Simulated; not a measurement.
# SrCaTe₂ (ordering on rocksalt) under strain

SrCaTe₂, ordered on the rocksalt lattice (R-3m) with 4 atoms a cell, relaxed with r2SCAN. Space group R-3m (No. 166), trigonal; conventional cell a = 4.626 Å, c = 22.677 Å, 35.02 Å³ an atom. Sr has 6 Te at 3.33 Å; Ca has 6 Te at 3.22 Å; Te has 3 Ca at 3.22 Å and 3 Sr at 3.33 Å.

The axes x, y and z are those of this cell:
```
CELL_PARAMETERS angstrom
2.31296 1.33539 7.55898
-2.31296 1.33539 7.55898
0.00000 -2.67078 7.55898
ATOMIC_POSITIONS crystal
Sr 0.00000 0.00000 0.00000
Ca 0.50000 0.50000 0.50000
Te 0.24575 0.24575 0.24575
Te 0.75425 0.75425 0.75425
```

Unstrained: The PBE gap is indirect, 1.642 eV (Γ to F), below the direct gap of 2.533 eV at F. With r2SCAN the valence top lies at Γ and the conduction bottom at F, 2.048 eV higher; the smallest vertical gap, at F, is 2.960 eV. HSE06 gives an indirect gap of 2.388 eV, from Γ to F; the least direct gap is 3.382 eV at F. Meshes: PBE 6×6×6, r2SCAN 6×6×6, HSE06 4×4×4. Strains are changes of length per length, and xy shears are angles. After each strain the atoms were relaxed again with r2SCAN within the symmetry that the strain leaves, so tilts or polar shifts that break it weren't tested; points keep the names that they have in the unstrained zone. These are computed values for a spin-unpolarised cell that may be hypothetical; none is a measurement.

Changes of the least gap in eV (an overlap counts as a negative gap):
```csv
strain,volume change (%),space group,PBE,r2SCAN,HSE06,"energy rise, r2SCAN (meV/atom)"
"xy shear, engineering strain (angle) -0.69 %",0.0,P-1,-0.005,-0.006,-0.005,0.1
```

Xy shear, engineering strain (angle) -0.69 %. HSE06: the gap goes from 2.388 to 2.383 eV (-0.005 eV); with r2SCAN the top three valence levels at Γ, grouped 1+2 from the top over 18 meV, become 1+1+1 over 38 meV. Stress change with r2SCAN, compression positive: xx 0.00, yy 0.00, zz 0.00, xy +0.17, xz +0.06 GPa.

No spin-orbit coupling is included; it can move band edges with weight on the heavy atoms by tenths of an eV.

The splittings at Γ are without spin-orbit coupling, which regroups them where it is of like size or larger.

Wall time of the runs with 4 atoms in the input: PBE band structure, 2.6 s on 2 threads; PBE relaxation, 7.2 s on 2 threads; r2SCAN relaxation, 11 s on 2 threads; PBE single point, 11 s on 4 threads; r2SCAN single point (2 runs), 4 to 20 s each on 2 to 4 threads; HSE06 single point (2 runs), 81 s to 2.6 min each on 2 to 4 threads. They ran on AMD EPYC 9R45 (Zen 5), where recorded. Launch command of the longest: `dft run input.yaml --threads 4 --pin off --max-ram 3686MiB --backend cpu --events-out ev --progress --plain --runs-dir out`. This isn't a like-for-like benchmark. Some hosts were shared, and the program was a development build.
